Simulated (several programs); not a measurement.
Many methods on one cell: YSb (zincblende)

YSb built on the zincblende prototype, relaxed with r2SCAN in the unnamed code, was computed with several methods. It is cubic, F-43m (No. 216); conventional cell a = 6.937 Å, 41.72 Å³ an atom. Around Y lie 4 Sb at 3.00 Å; around Sb lie 4 Y at 3.00 Å. Computed, not measured; no magnetism was allowed, and whether the structure is a known phase isn't checked.

Space group F-43m (No. 216). a = 6.937 Å, b = 6.937 Å, c = 6.937 Å, α = 90.00°, β = 90.00°, γ = 90.00°

| atom | site | symmetry | x | y | z |
| --- | --- | --- | --- | --- | --- |
| Y | 4a | -43m | 0.0000 | 0.0000 | 0.0000 |
| Sb | 4d | -43m | 0.2500 | 0.2500 | 0.7500 |

Gaps and times are for a single point on this cell; volume and bulk modulus come from each method's own relaxation or energy curve at fixed shape. Times are rough, from shared hosts (Arm Neoverse V1; NVIDIA H100 80GB HBM3). A dagger marks a closed or tiny gap in a crystal that DFT finds insulating: a failure of the method or a wrong SCF state. PM6 (MOPAC), PM7 (MOPAC), GFN1-xTB (tblite), GFN2-xTB (tblite) treat a cluster of cells at its zone centre, which samples few k points: where these miss a band edge, the gap comes out too large for that reason alone. Gaps from k meshes are read at a limited set of points (mesh, symmetry points, PBE's band edges), so each method's own least gap may be somewhat smaller. xTB and the PM methods were fitted mostly to molecules, and can miss a solid's gap by electronvolts. Minimal bases can be far off for gaps. Times of the plane-wave ladder aren't listed, since it ran on unlike processors and cards. GLLB-SC's gap includes the derivative discontinuity. G0W0 is at finite bands, cutoff and mesh. d marks a direct gap, i an indirect one (no mark: not told apart), a dash a value that wasn't computed or didn't pass its checks.

| method | kind | gap (eV) | own volume (Å³/atom) | bulk modulus (GPa) | atoms computed | processor time |
| --- | --- | --- | --- | --- | --- | --- |
| light PBE (260 eV and a coarse mesh) | light plane-wave | 1.43 d | – | – | 2 | 0.85 s |
| PBE | semilocal | 1.46 d | 42.02 | 37 | 2 | – |
| GFN2-xTB (tblite) | tight binding | 1.80 | – | – | cluster | – |
| GFN1-xTB (tblite) | tight binding | 0.00† | – | – | cluster | – |
| r2SCAN | semilocal | 1.75 d | 41.72 | 40 | 2 | – |
| PBE/single zeta (GPAW) | small basis | 1.54 d | – | – | 2 | – |
| PBE/SZV (CP2K) | small basis | 1.43 i | 39.49 | 47 | 2 | – |
| GLLB-SC (GPAW) | model potential | 2.95 | – | – | 2 | – |
| G0W0@r2SCAN (180 eV screening cutoff) | many-body | 2.34 | – | – | 2 | – |
| PM7 (MOPAC) | semi-empirical | 6.22 | – | – | cluster | – |
| PBE/DZVP (CP2K) | small basis | 1.43 d | 41.94 | 38 | 2 | – |
| G0W0@PBE (260 eV screening cutoff) | many-body | 2.21 | – | – | 2 | – |
| PM6 (MOPAC) | semi-empirical | 2.45 | – | – | cluster | – |

Against r2SCAN (1.75 eV) and with closed or daggered gaps left aside, the nearest gap at the points sampled is that of GFN2-xTB (tblite) (+0.05 eV) and the farthest that of PM7 (MOPAC) (+4.47 eV). r2SCAN is only a yardstick of convenience: semilocal gaps usually lie below measured ones, which GLLB-SC and hybrids aim to mend.

Volumes against r2SCAN's: PBE +0.7 %, PBE/SZV (CP2K) -5.3 %, PBE/DZVP (CP2K) +0.5 %.

No spin-orbit coupling is included; it can move band edges with weight on the heavy atoms by tenths of an eV.
